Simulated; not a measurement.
Computed with DFT PBE, scalar-relativistic, plane waves, PAW. Settings: cutoff 420 eV, Γ-centred meshes spaced at most about 0.3 Å⁻¹ (2π included), Gaussian smearing. Spin is collinear in cells that carry moments; the others ran without spin or lost their moments.

All energies are static (0 K, no zero-point motion).

Compare these two cells of ScF₆, each relaxed at this level.

1. (no moments)

```cif
data_structure
_symmetry_space_group_name_H-M 'P-31m'
_symmetry_Int_Tables_number 162
_cell_length_a 5.6979
_cell_length_b 5.6979
_cell_length_c 9.1056
_cell_angle_alpha 90.000
_cell_angle_beta 90.000
_cell_angle_gamma 120.000
_cell_volume 256.02
loop_
_atom_site_label
_atom_site_type_symbol
_atom_site_symmetry_multiplicity
_atom_site_Wyckoff_symbol
_atom_site_fract_x
_atom_site_fract_y
_atom_site_fract_z
_atom_site_occupancy
Sc1 Sc 2 c 0.66667 0.33333 0.00000 1
F1 F 6 k 0.45856 0.00000 0.42671 1
F2 F 6 k 0.60528 0.60528 0.11787 1
```

2. (parallel moments up to 0.5 μB)

```cif
data_structure
_symmetry_space_group_name_H-M 'P-1'
_symmetry_Int_Tables_number 2
_cell_length_a 3.2283
_cell_length_b 4.8003
_cell_length_c 8.2238
_cell_angle_alpha 95.556
_cell_angle_beta 93.840
_cell_angle_gamma 90.181
_cell_volume 126.56
loop_
_atom_site_label
_atom_site_type_symbol
_atom_site_symmetry_multiplicity
_atom_site_Wyckoff_symbol
_atom_site_fract_x
_atom_site_fract_y
_atom_site_fract_z
_atom_site_occupancy
Sc1 Sc 1 f 0.50000 0.00000 0.50000 1
F1 F 2 i 0.00790 0.55737 0.92415 1
F2 F 2 i 0.02455 0.93816 0.64548 1
F3 F 2 i 0.52084 0.41224 0.60332 1
```

**Question.** Which would you expect to be lower, and how large is the difference?

**Answer.** Cell 1 is lower, by 84 meV/atom. Cell 1 has space group P-31m (No. 162), 18.3 Å³/atom and a gap of 3.17 eV on its mesh; cell 2 has space group P-1 (No. 2), 18.1 Å³/atom and a gap of 0.71 eV. Cell 1 and cell 2 both hold F–F pairs. Their magnetic states differ too. In cell 1, Sc is surrounded by 6 F at 2.05 Å; around F on its first site lies 1 F at 1.42 Å; F on its second site has 2 Sc at 2.05 Å. In cell 2, around Sc lie 6 F at 2.05–2.08 Å; around F on its first site lies 1 F at 1.42 Å; around F on its second site lie 2 Sc at 2.05 Å; 1 more site not described. Both come from invented guesses. The lowest form computed isn't among them: it has space group P-1 (No. 2), 17.9 Å³/atom and lies 12 meV/atom below the best shown.

Weakly bound directions are ill-defined at this level, which has no dispersion term (P-31m, P-1), and this can change margins and order among such cells. Kohn–Sham gaps at this level usually fall short of measured ones. Another magnetic order may lie lower. Cells relaxed within their symmetry can be saddle points. Some types were kept out of the candidates beforehand, so the set may lack a known form.
